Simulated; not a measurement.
# Relaxing Se

Method: DFT PBE, scalar-relativistic, plane waves, PAW. Cutoff 420 eV, Γ-centred k mesh, Gaussian smearing, no spin polarisation in the final step.

Se was placed on the alpha-mercury structure type (R-3m, No. 166), at a guessed volume.

```
CELL_PARAMETERS angstrom
1.78352 1.02971 2.30311
-1.78352 1.02971 2.30311
0.00000 -2.05943 2.30311
ATOMIC_POSITIONS crystal
Se 0.00000 0.00000 0.00000
```

Cell and atoms relax at zero pressure; the relaxation can't lower the symmetry of the start. After a coarse first stage the cell is made exact in the group found at 0.06 Å.

Energies count from the standard state of Se at the same level.

**Question.** Describe the relaxed structure.

**Answer.** It ends in Pm-3m (No. 221). The result has the simple cubic structure. Conventional cell: a = 2.830 Å. Se is coordinated by 6 Se at 2.83 Å.

Space group Pm-3m (No. 221). a = 2.830 Å, b = 2.830 Å, c = 2.830 Å, α = 90.00°, β = 90.00°, γ = 90.00°
| atom | site | symmetry | x | y | z |
| --- | --- | --- | --- | --- | --- |
| Se | 1a | m-3m | 0.0000 | 0.0000 | 0.0000 |

**Question.** What are its volume, energy, density and gap?

**Answer.** The volume per atom is 22.67 Å³. The density is 5.78 g/cm³. The energy over the standard structure is 0.17 eV/atom and the gap on the 21×21×21 mesh is 0 eV (a metal).

The final run used a 21×21×21 mesh on its 1-atom cell and 0.10 eV smearing. The k mesh leaves about 4 meV/atom of noise in metals. Symmetry constrained the relaxation, so the result can be a saddle point.

This simple cubic form isn't the element's structure at ambient conditions.

Time and hardware: 4 timed runs behind this took 0.42 to 35 s of wall time each, on one thread (processor not recorded). For example: PBE single point, 0.42 s; PBE cell relaxation (2 runs), 6.1 to 35 s each. The times give a sense of scale, and aren't a controlled comparison. The program was a development build.
